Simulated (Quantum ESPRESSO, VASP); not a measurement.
Given: the input of a run of VASP 6.6.1 on TlRu. The cell comes from a database or a generator and needn't be the stable form of this composition.

INCAR

```
PREC = Accurate ; ENCUT = 520
EDIFF = 1E-7 ; ISMEAR = -1
SIGMA = 0.05 ; LREAL = F
LASPH = T ; NELM = 80
ALGO = Normal ; ISIF = 2
LWAVE = F ; LCHARG = F
GGA = PE ; NBANDS = 20
```

The input KPOINTS:

```
regular mesh
0
Gamma
  8 8 7
```

POSCAR

```
TlRu
1.0
    3.6584518000      0.0000000000      0.0000000000
   -1.8292259000      3.1683122000      0.0000000000
    0.0000000000      0.0000000000      3.7152154200
Tl Ru
1 1
Direct
    0.0000000000      0.0000000000      0.5000000000
    0.6666666700      0.3333333300      0.0000000000
```

Potentials or basis: VASP PAW PBE potentials, release 64 (Tl_d, Ru_pv).

Launch:

```sh
$ cat potpaw_PBE.64/Tl_d/POTCAR potpaw_PBE.64/Ru_pv/POTCAR > POTCAR
$ mpirun -np 1 vasp_std > vasp.out
```

Problem. Set up the same calculation for Quantum ESPRESSO 7.5. Potentials or basis there: SSSP 1.3 efficiency PBE, cutoff 816 eV.

Solution. As run (cutoffs and basis follow the program's own potentials, and thresholds, step limits or extra output files can differ):

The input pw.in:

```
&CONTROL
  calculation = 'scf'
  prefix = 'pwscf'
  outdir = './tmp'
  pseudo_dir = './pseudo'
  tprnfor = .true.
  tstress = .true.
  disk_io = 'nowf'
/
&SYSTEM
  ibrav = 0
  nat = 2
  ntyp = 2
  ecutwfc = 60
  ecutrho = 440
  nbnd = 22
  occupations = 'smearing'
  smearing = 'fd'
  degauss = 0.00367493
/
&ELECTRONS
  conv_thr = 4d-10
  electron_maxstep = 120
  mixing_beta = 0.5
/
ATOMIC_SPECIES
Tl   204.3800 Tl_pbe_v1.2.uspp.F.UPF
Ru   101.0700 Ru_ONCV_PBE-1.0.oncvpsp.upf
CELL_PARAMETERS angstrom
   3.6584518000    0.0000000000    0.0000000000
  -1.8292259000    3.1683122000    0.0000000000
   0.0000000000    0.0000000000    3.7152154200
ATOMIC_POSITIONS crystal
Tl     0.0000000000    0.0000000000    0.5000000000
Ru     0.6666666700    0.3333333300    0.0000000000
K_POINTS automatic
8 8 7 0 0 0
```

Potentials or basis: SSSP 1.3 efficiency PBE.

Launch:

```sh
$ OMP_NUM_THREADS=1 pw.x -in pw.in > pw.out
```

Both were run:

|  | VASP | Quantum ESPRESSO |
| --- | --- | --- |
| Pressure | -6.1 GPa | -6.6 GPa |

The potentials hold 27 and 29 valence electrons a cell.

Pressure is positive in compression.

Wall times: PBE single point in Quantum ESPRESSO, 49 s on one thread of Intel Xeon Platinum 8259CL (Skylake/Cascade Lake). The hosts were shared with other jobs.
